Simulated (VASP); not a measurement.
# SnS₂: layer in an electric field

SnS₂, sheet, 3 atoms in the cell. RevPBE; PAW potentials S, Sn_d (PBE set).

Crystal: single layer, 1T (octahedral); Vacuum (Å): 10; k-point spacing in the plane (1/Å): 0.25; In-plane mesh in multiples of three: yes; Starting cell: layer relaxed first with the same functional; Layers: 1; Field step (eV/Å): 0.1.

## Input

INCAR.step1:
```
SYSTEM = SnS2
  PREC = Accurate
  ENCUT = 340
  EDIFF = 1E-7
  ISMEAR = 0
  SIGMA = 0.02
  LREAL = .FALSE.
  LASPH = .TRUE.
  ALGO = Normal
  NELM = 150
  LWAVE = .FALSE.
  LCHARG = .FALSE.
  GGA = RE
  KPAR = 4
  LDIPOL = .TRUE.
  IDIPOL = 3
  DIPOL = 0.5 0.5 0.5
  AMIN = 0.01
  EFIELD = -0.4
```

INCAR.step2, as INCAR.step1 but for:
```
- EFIELD = -0.4
+ EFIELD = -0.2
```

INCAR.step3 changes the same tag again: EFIELD = -0.1.

INCAR.step4, as INCAR.step3 but for:
```
- EFIELD = -0.1
```

INCAR.step5 to INCAR.step7 change the same tag again: EFIELD = 0.1, 0.2, 0.4.

KPOINTS:
```
Automatic mesh
0
Gamma
  9 9 1
  0 0 0
```

POSCAR:
```
SnS2
1.0
    3.7259005320      0.0000000000      0.0000000000
   -1.8629502660      3.2267245127      0.0000000000
    0.0000000000      0.0000000000     12.9590472092
S Sn
2 1
Direct
    0.0000000000      0.0000000000      0.3858308346
    0.3333333334      0.6666666666      0.6141691654
    0.6666666667      0.3333333333      0.5000000143
```

Commands (each step's output is kept before the next begins):
```
cat potpaw_PBE.64/S/POTCAR potpaw_PBE.64/Sn_d/POTCAR > POTCAR
cp INCAR.step1 INCAR
mpirun -np 4 vasp_std > vasp.out
rm WAVECAR CHG
cp INCAR.step2 INCAR
mpirun -np 4 vasp_std > vasp.out
rm WAVECAR CHG
cp INCAR.step3 INCAR
mpirun -np 4 vasp_std > vasp.out
rm WAVECAR CHG
cp INCAR.step4 INCAR
mpirun -np 4 vasp_std > vasp.out
rm WAVECAR CHG
cp INCAR.step5 INCAR
mpirun -np 4 vasp_std > vasp.out
rm WAVECAR CHG
cp INCAR.step6 INCAR
mpirun -np 4 vasp_std > vasp.out
rm WAVECAR CHG
cp INCAR.step7 INCAR
mpirun -np 4 vasp_std > vasp.out
```

## Result

- Polarisability along the normal (Å³ per cell): 4.53
- 4 pi alpha over area (Å): 4.74

Field series:

| EFIELD (eV/Å) | dipole along z (e Å, as printed) | gap on the mesh (eV) |
|---|---|---|
| -0.400 | -0.1261 | 1.680 |
| -0.200 | -0.0630 | 1.681 |
| -0.100 | -0.0315 | 1.682 |
| 0.000 | 0.0000 | 1.682 |
| 0.100 | 0.0315 | 1.682 |
| 0.200 | 0.0630 | 1.681 |
| 0.400 | 0.1261 | 1.680 |

Limits: In strong fields electrons can gather in the vacuum; the last points may hold such a state; the ions are held, so this is the electronic part of the response.

VASP 6.6.1 took 42 s on 4 cores (Intel Xeon 6975P-C (Granite Rapids)), a shared host.
